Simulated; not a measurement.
Input and steps of a relaxation of cell and atoms on ZrTiO₄ on the sites of InPS4 (No. 82) (PBEsol). The start is a rough guess from atomic radii.

```yaml
crystal:
  lattice:
    - [-2.20939774, 2.20939774, 3.50259764]
    - [2.20939774, -2.20939774, 3.50259764]
    - [2.20939774, 2.20939774, -3.50259764]
  atoms:
    - { symbol: Zr, position: [0.0, 0.0, 0.0] }
    - { symbol: Ti, position: [0.75, 0.25, 0.5] }
    - { symbol: O, position: [0.10132626, 0.56363308, 0.92688722] }
    - { symbol: O, position: [0.63674586, 0.17443904, 0.07311278] }
    - { symbol: O, position: [0.82556096, 0.89867374, 0.46230682] }
    - { symbol: O, position: [0.43636692, 0.36325414, 0.53769318] }
kpoints:
  mp_grid: { grid: [6, 6, 6] }
hamiltonian:
  xc: pbesol
scf:
  occupations: { method: fermi_dirac, width: 0.03 }
relax:
  f_tol: 0.01
  cell: {}
  max_steps: 120
```

Of the 36 recorded frames of the trajectory, 22 are shown, each with positions in Å and forces in eV/Å. Some frames, the last among them, repeat a geometry solved again on a basis re-selected at its cell; pressure is positive in compression.

Step 1: energy 0.0 meV/atom from step 1, largest force component 7.206 eV/Å, pressure +77.92 GPa
```xyz
6
Lattice="-2.2094 2.2094 3.5026 2.2094 -2.2094 3.5026 2.2094 2.2094 -3.5026" Properties=species:S:1:pos:R:3:forces:R:3 pbc="T T T"
Zr    0.0000    0.0000    0.0000    0.0000    0.0000    0.0000
Ti    0.0000    2.2094    1.7513    0.0000    0.0000    0.0000
O     3.0693    1.0264   -0.9174    5.8890    7.2060    5.4359
O    -0.8599    1.1830    2.5852   -5.8890   -7.2060    5.4359
O     1.1830    0.8599    4.4200   -7.2060    5.8890   -5.4359
O     1.0264    1.3495    0.9174    7.2060   -5.8890   -5.4359
```

Step 2: energy -725.3 meV/atom from step 1, largest force component 2.456 eV/Å, pressure +27.56 GPa
```xyz
6
Lattice="-2.3167 2.3167 3.6706 2.3167 -2.3167 3.6706 2.3167 2.3167 -3.6706" Properties=species:S:1:pos:R:3:forces:R:3 pbc="T T T"
Zr    0.0000    0.0000    0.0000    0.0000    0.0000    0.0000
Ti    0.0000    2.3167    1.8353    0.0000    0.0000    0.0000
O     3.2858    1.0633   -0.9409    2.4555    2.1087    1.9835
O    -0.9691    1.2534    2.7297   -2.4555   -2.1087    1.9835
O     1.2534    0.9691    4.6115   -2.1087    2.4555   -1.9835
O     1.0633    1.3476    0.9409    2.1087   -2.4555   -1.9835
```

Step 3: energy -918.9 meV/atom from step 1, largest force component 0.671 eV/Å, pressure +6.32 GPa
```xyz
6
Lattice="-2.4243 2.4243 3.8217 2.4243 -2.4243 3.8217 2.4243 2.4243 -3.8217" Properties=species:S:1:pos:R:3:forces:R:3 pbc="T T T"
Zr    0.0000    0.0000    0.0000    0.0000    0.0000    0.0000
Ti    0.0000    2.4243    1.9108    0.0000    0.0000    0.0000
O     3.5170    1.0342   -0.9864    0.6707    0.3536    0.5334
O    -1.0928    1.3901    2.8353   -0.6707   -0.3536    0.5334
O     1.3901    1.0928    4.8081   -0.3536    0.6707   -0.5334
O     1.0342    1.3315    0.9864    0.3536   -0.6707   -0.5334
```

Step 4: energy -934.3 meV/atom from step 1, largest force component 0.054 eV/Å, pressure -0.56 GPa
```xyz
6
Lattice="-2.4739 2.4739 3.9181 2.4739 -2.4739 3.9181 2.4739 2.4739 -3.9181" Properties=species:S:1:pos:R:3:forces:R:3 pbc="T T T"
Zr    0.0000    0.0000    0.0000    0.0000    0.0000    0.0000
Ti    0.0000    2.4739    1.9590    0.0000    0.0000    0.0000
O     3.6254    1.0001   -1.0182   -0.0080   -0.0374    0.0543
O    -1.1515    1.4738    2.8999    0.0080    0.0374    0.0543
O     1.4738    1.1515    4.9363    0.0374   -0.0080   -0.0543
O     1.0001    1.3223    1.0182   -0.0374    0.0080   -0.0543
```

Step 5: energy -935.5 meV/atom from step 1, largest force component 0.053 eV/Å, pressure +0.02 GPa
```xyz
6
Lattice="-2.4590 2.4590 3.9384 2.4590 -2.4590 3.9384 2.4590 2.4590 -3.9384" Properties=species:S:1:pos:R:3:forces:R:3 pbc="T T T"
Zr    0.0000    0.0000    0.0000    0.0000    0.0000    0.0000
Ti    0.0000    2.4590    1.9692    0.0000    0.0000    0.0000
O     3.6017    1.0027   -1.0193   -0.0528   -0.0253   -0.0085
O    -1.1427    1.4563    2.9191    0.0528    0.0253   -0.0085
O     1.4563    1.1427    4.9577    0.0253   -0.0528    0.0085
O     1.0027    1.3163    1.0193   -0.0253    0.0528    0.0085
```

Step 6: energy -935.1 meV/atom from step 1, largest force component 0.054 eV/Å, pressure -0.18 GPa
```xyz
6
Lattice="-2.4495 2.4495 3.9978 2.4495 -2.4495 3.9978 2.4495 2.4495 -3.9978" Properties=species:S:1:pos:R:3:forces:R:3 pbc="T T T"
Zr    0.0000    0.0000    0.0000    0.0000    0.0000    0.0000
Ti    0.0000    2.4495    1.9989    0.0000    0.0000    0.0000
O     3.5824    0.9904   -1.0319    0.0543    0.0317    0.0448
O    -1.1329    1.4591    2.9659   -0.0543   -0.0317    0.0448
O     1.4591    1.1329    5.0298   -0.0317    0.0543   -0.0448
O     0.9904    1.3166    1.0319    0.0317   -0.0543   -0.0448
```

Step 7: energy -935.7 meV/atom from step 1, largest force component 0.005 eV/Å, pressure +0.01 GPa
```xyz
6
Lattice="-2.4518 2.4518 3.9698 2.4518 -2.4518 3.9698 2.4518 2.4518 -3.9698" Properties=species:S:1:pos:R:3:forces:R:3 pbc="T T T"
Zr    0.0000    0.0000    0.0000    0.0000    0.0000    0.0000
Ti    0.0000    2.4517    1.9849    0.0000    0.0000    0.0000
O     3.5857    0.9977   -1.0226   -0.0005   -0.0002   -0.0052
O    -1.1339    1.4540    2.9472    0.0005    0.0002   -0.0052
O     1.4540    1.1339    4.9924    0.0002   -0.0005    0.0052
O     0.9977    1.3178    1.0226   -0.0002    0.0005    0.0052
```

Step 8: energy -1040.1 meV/atom from step 1, largest force component 0.038 eV/Å, pressure +7.69 GPa
```xyz
6
Lattice="-2.4518 2.4518 3.9698 2.4518 -2.4518 3.9698 2.4518 2.4518 -3.9698" Properties=species:S:1:pos:R:3:forces:R:3 pbc="T T T"
Zr    0.0000    0.0000    0.0000    0.0000    0.0000    0.0000
Ti    0.0000    2.4517    1.9849    0.0000    0.0000    0.0000
O     3.5857    0.9977   -1.0226    0.0197    0.0384    0.0058
O    -1.1339    1.4540    2.9472   -0.0197   -0.0384    0.0058
O     1.4540    1.1339    4.9924   -0.0384    0.0197   -0.0058
O     0.9977    1.3178    1.0226    0.0384   -0.0197   -0.0058
```

Step 9: energy -1099.4 meV/atom from step 1, largest force component 0.025 eV/Å, pressure +4.33 GPa
```xyz
6
Lattice="-2.5384 2.5384 4.1449 2.5384 -2.5384 4.1449 2.5384 2.5384 -4.1449" Properties=species:S:1:pos:R:3:forces:R:3 pbc="T T T"
Zr    0.0000    0.0000    0.0000    0.0000    0.0000    0.0000
Ti    0.0000    2.5384    2.0725    0.0000    0.0000    0.0000
O     3.7287    0.9021   -1.0758    0.0185   -0.0079    0.0253
O    -1.1903    1.6363    3.0691   -0.0185    0.0079    0.0253
O     1.6363    1.1903    5.2208    0.0079    0.0185   -0.0253
O     0.9021    1.3481    1.0758   -0.0079   -0.0185   -0.0253
```

Step 10: energy -1116.4 meV/atom from step 1, largest force component 0.145 eV/Å, pressure -0.39 GPa
```xyz
6
Lattice="-2.6238 2.6238 4.3161 2.6238 -2.6238 4.3161 2.6238 2.6238 -4.3161" Properties=species:S:1:pos:R:3:forces:R:3 pbc="T T T"
Zr    0.0000    0.0000    0.0000    0.0000    0.0000    0.0000
Ti    0.0000    2.6238    2.1581    0.0000    0.0000    0.0000
O     3.8669    0.8019   -1.1229   -0.0517   -0.1451   -0.0397
O    -1.2431    1.8219    3.1932    0.0517    0.1451   -0.0397
O     1.8219    1.2431    5.4390    0.1451   -0.0517    0.0397
O     0.8019    1.3807    1.1229   -0.1451    0.0517    0.0397
```

Step 11: energy -1115.4 meV/atom from step 1, largest force component 0.087 eV/Å, pressure -0.21 GPa
```xyz
6
Lattice="-2.6594 2.6594 4.3018 2.6594 -2.6594 4.3018 2.6594 2.6594 -4.3018" Properties=species:S:1:pos:R:3:forces:R:3 pbc="T T T"
Zr    0.0000    0.0000    0.0000    0.0000    0.0000    0.0000
Ti    0.0000    2.6594    2.1509    0.0000    0.0000    0.0000
O     3.9204    0.7652   -1.1235    0.0796   -0.0213    0.0865
O    -1.2610    1.8941    3.1783   -0.0796    0.0213    0.0865
O     1.8941    1.2610    5.4253    0.0213    0.0796   -0.0865
O     0.7652    1.3983    1.1235   -0.0213   -0.0796   -0.0865
```

Step 26: energy -1207.3 meV/atom from step 1, largest force component 0.006 eV/Å, pressure +0.05 GPa
```xyz
6
Lattice="-3.0356 3.0356 4.4088 3.0356 -3.0356 4.4088 3.0356 3.0356 -4.4088" Properties=species:S:1:pos:R:3:forces:R:3 pbc="T T T"
Zr    0.0000    0.0000    0.0000    0.0000    0.0000    0.0000
Ti    0.0000    3.0356    2.2044    0.0000    0.0000    0.0000
O     4.4965    0.0309   -1.1468   -0.0032   -0.0004   -0.0057
O    -1.4609    3.0046    3.2620    0.0032    0.0004   -0.0057
O     3.0046    1.4609    5.5555    0.0004   -0.0032    0.0057
O     0.0309    1.5746    1.1468   -0.0004    0.0032    0.0057
```

Step 27 (rejected): energy -1207.1 meV/atom from step 1, largest force component 0.008 eV/Å, pressure -0.10 GPa
```xyz
6
Lattice="-3.0374 3.0374 4.4115 3.0374 -3.0374 4.4115 3.0374 3.0374 -4.4115" Properties=species:S:1:pos:R:3:forces:R:3 pbc="T T T"
Zr    0.0000    0.0000    0.0000    0.0000    0.0000    0.0000
Ti    0.0000    3.0374    2.2057    0.0000    0.0000    0.0000
O     4.5006   -0.0125   -1.1494   -0.0084    0.0005    0.0032
O    -1.4632    3.0499    3.2620    0.0084   -0.0005    0.0032
O     3.0499    1.4632    5.5609   -0.0005   -0.0084   -0.0032
O    -0.0125    1.5742    1.1494    0.0005    0.0084   -0.0032
```

Step 28: energy -1207.2 meV/atom from step 1, largest force component 0.004 eV/Å, pressure 0.00 GPa
```xyz
6
Lattice="-3.0360 3.0360 4.4110 3.0360 -3.0360 4.4110 3.0360 3.0360 -4.4110" Properties=species:S:1:pos:R:3:forces:R:3 pbc="T T T"
Zr    0.0000    0.0000    0.0000    0.0000    0.0000    0.0000
Ti    0.0000    3.0360    2.2055    0.0000    0.0000    0.0000
O     4.4970    0.0128   -1.1475    0.0044   -0.0003   -0.0005
O    -1.4610    3.0232    3.2635   -0.0044    0.0003   -0.0005
O     3.0232    1.4610    5.5585    0.0003    0.0044    0.0005
O     0.0128    1.5750    1.1475   -0.0003   -0.0044    0.0005
```

Step 29: energy -1207.2 meV/atom from step 1, largest force component 0.007 eV/Å, pressure -0.02 GPa
```xyz
6
Lattice="-3.0363 3.0363 4.4114 3.0363 -3.0363 4.4114 3.0363 3.0363 -4.4114" Properties=species:S:1:pos:R:3:forces:R:3 pbc="T T T"
Zr    0.0000    0.0000    0.0000    0.0000    0.0000    0.0000
Ti    0.0000    3.0363    2.2057    0.0000    0.0000    0.0000
O     4.4988   -0.0029   -1.1492   -0.0073    0.0001    0.0023
O    -1.4625    3.0392    3.2622    0.0073   -0.0001    0.0023
O     3.0392    1.4625    5.5606   -0.0001   -0.0073   -0.0023
O    -0.0029    1.5738    1.1492    0.0001    0.0073   -0.0023
```

Step 30: energy -1221.9 meV/atom from step 1, largest force component 0.006 eV/Å, pressure +0.28 GPa
```xyz
6
Lattice="-3.0363 3.0363 4.4114 3.0363 -3.0363 4.4114 3.0363 3.0363 -4.4114" Properties=species:S:1:pos:R:3:forces:R:3 pbc="T T T"
Zr    0.0000    0.0000    0.0000    0.0000    0.0000    0.0000
Ti    0.0000    3.0363    2.2057    0.0000    0.0000    0.0000
O     4.4988   -0.0029   -1.1492   -0.0025    0.0001    0.0063
O    -1.4625    3.0392    3.2622    0.0025   -0.0001    0.0063
O     3.0392    1.4625    5.5606   -0.0001   -0.0025   -0.0063
O    -0.0029    1.5738    1.1492    0.0001    0.0025   -0.0063
```

Step 31: energy -1222.1 meV/atom from step 1, largest force component 0.021 eV/Å, pressure -0.29 GPa
```xyz
6
Lattice="-3.0614 3.0614 4.3575 3.0614 -3.0614 4.3575 3.0614 3.0614 -4.3575" Properties=species:S:1:pos:R:3:forces:R:3 pbc="T T T"
Zr    0.0000    0.0000    0.0000    0.0000    0.0000    0.0000
Ti    0.0000    3.0614    2.1788    0.0000    0.0000    0.0000
O     4.5316   -0.0794   -1.1298    0.0214    0.0135    0.0007
O    -1.4702    3.1409    3.2277   -0.0214   -0.0135    0.0007
O     3.1409    1.4702    5.4873   -0.0135    0.0214   -0.0007
O    -0.0794    1.5913    1.1298    0.0135   -0.0214   -0.0007
```

Step 32: energy -1222.5 meV/atom from step 1, largest force component 0.003 eV/Å, pressure +0.01 GPa
```xyz
6
Lattice="-3.0619 3.0619 4.3516 3.0619 -3.0619 4.3516 3.0619 3.0619 -4.3516" Properties=species:S:1:pos:R:3:forces:R:3 pbc="T T T"
Zr    0.0000    0.0000    0.0000    0.0000    0.0000    0.0000
Ti    0.0000    3.0619    2.1758    0.0000    0.0000    0.0000
O     4.5342   -0.0258   -1.1303    0.0015    0.0028    0.0010
O    -1.4723    3.0877    3.2213   -0.0015   -0.0028    0.0010
O     3.0877    1.4723    5.4818   -0.0028    0.0015   -0.0010
O    -0.0258    1.5896    1.1303    0.0028   -0.0015   -0.0010
```

Step 33: energy -1222.4 meV/atom from step 1, largest force component 0.005 eV/Å, pressure -0.01 GPa
```xyz
6
Lattice="-3.0636 3.0636 4.3487 3.0636 -3.0636 4.3487 3.0636 3.0636 -4.3487" Properties=species:S:1:pos:R:3:forces:R:3 pbc="T T T"
Zr    0.0000    0.0000    0.0000    0.0000    0.0000    0.0000
Ti    0.0000    3.0636    2.1744    0.0000    0.0000    0.0000
O     4.5362   -0.0081   -1.1288    0.0054    0.0009   -0.0002
O    -1.4726    3.0717    3.2199   -0.0054   -0.0009   -0.0002
O     3.0717    1.4726    5.4776   -0.0009    0.0054    0.0002
O    -0.0081    1.5910    1.1288    0.0009   -0.0054    0.0002
```

Step 34: energy -1222.8 meV/atom from step 1, largest force component 0.005 eV/Å, pressure 0.00 GPa
```xyz
6
Lattice="-3.0636 3.0636 4.3487 3.0636 -3.0636 4.3487 3.0636 3.0636 -4.3487" Properties=species:S:1:pos:R:3:forces:R:3 pbc="T T T"
Zr    0.0000    0.0000    0.0000    0.0000    0.0000    0.0000
Ti    0.0000    3.0636    2.1744    0.0000    0.0000    0.0000
O     4.5362   -0.0081   -1.1288    0.0055    0.0009    0.0000
O    -1.4726    3.0717    3.2199   -0.0055   -0.0009    0.0000
O     3.0717    1.4726    5.4776   -0.0009    0.0055    0.0000
O    -0.0081    1.5910    1.1288    0.0009   -0.0055    0.0000
```

Step 35: energy -1222.8 meV/atom from step 1, largest force component 0.000 eV/Å, pressure 0.00 GPa
```xyz
6
Lattice="-3.0664 3.0664 4.3409 3.0664 -3.0664 4.3409 3.0664 3.0664 -4.3409" Properties=species:S:1:pos:R:3:forces:R:3 pbc="T T T"
Zr    0.0000    0.0000    0.0000    0.0000    0.0000    0.0000
Ti    0.0000    3.0664    2.1704    0.0000    0.0000    0.0000
O     4.5406   -0.0025   -1.1271   -0.0002    0.0003   -0.0002
O    -1.4743    3.0689    3.2138    0.0002   -0.0003   -0.0002
O     3.0689    1.4743    5.4680   -0.0003   -0.0002    0.0002
O    -0.0025    1.5921    1.1271    0.0003    0.0002    0.0002
```

Step 36: energy -1222.8 meV/atom from step 1, largest force component 0.000 eV/Å, pressure 0.00 GPa
```xyz
6
Lattice="-3.0664 3.0664 4.3409 3.0664 -3.0664 4.3409 3.0664 3.0664 -4.3409" Properties=species:S:1:pos:R:3:forces:R:3 pbc="T T T"
Zr    0.0000    0.0000    0.0000    0.0000    0.0000    0.0000
Ti    0.0000    3.0664    2.1704    0.0000    0.0000    0.0000
O     4.5406   -0.0025   -1.1271   -0.0002    0.0003   -0.0002
O    -1.4743    3.0689    3.2138    0.0002   -0.0003   -0.0002
O     3.0689    1.4743    5.4680   -0.0003   -0.0002    0.0002
O    -0.0025    1.5921    1.1271    0.0003    0.0002    0.0002
```

In 30 steps the volume changed by +138.7 %; between the first SCF and the last, each on a basis chosen for its cell, the energy fell by 1223 meV an atom. Final cell: it is cubic, F-43m (No. 216); conventional cell a = 8.676 Å, 27.21 Å³ an atom. Zr is surrounded by 4 O at 1.95 Å; Ti is surrounded by 4 O at 1.81 Å; O is surrounded by 1 Ti at 1.81 Å and 1 Zr at 1.95 Å.

Run as `dft run input.yaml --threads 2 --pin off --max-ram 2211MiB --backend cpu --events-out ev --progress --plain --runs-dir out`.

Question: It ran on 2 threads of Arm Neoverse V2, on a shared host. About how long did it take, and what peak of host memory did it reach?

Answer: About 3 min, with a peak of 0.5 GiB.

No spin polarisation and no zero-point or thermal motion; the cell was built from a prototype and may be hypothetical.
